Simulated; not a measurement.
YAs: reading a single point

```
CELL_PARAMETERS angstrom
0.00000 2.87938 2.87938
2.87938 0.00000 2.87938
2.87938 2.87938 0.00000
ATOMIC_POSITIONS crystal
Y 0.00000 0.00000 0.00000
As 0.50000 0.50000 0.50000
```

Single point with PBE, no spin polarisation. Cutoff 420 eV, PAW datasets, 10×10×10 Γ-centred k mesh, fermi-dirac filling (width 0.0212 eV).

- Charges: Bader charges in e: Y +1.70, As -1.70. In the mean Y gives up most and As takes most.
- Stress: The pressure is 2.8 GPa (compression positive), so with the atoms held at these fractions the cell would first expand.
- Electronic structure: It is a metal, with about 0.18 states/eV a cell as the mean within 0.25 eV of the Fermi level, mostly Y d (50 %) and As p (47 %).
- Formation energy: -1.56 eV an atom against the elements' usual phases (free molecules for gases, crystals otherwise, with no correction for O₂ or N₂), so it is bound against them; other compounds may still compete. Relaxing would lower it.
- Contacts: Y–As at 2.88 Å: least valence density 0.25 e/Å³ and ELF 0.25 there. These are pseudo-fields; inside the PAW spheres they differ from the all-electron ones.

Origin: a known structure type with other elements, at an estimated volume, so it need not be a known compound.

The run behind this (2 atoms in its input) took 11 s of wall time on one thread (processor not recorded). The program was a development build.
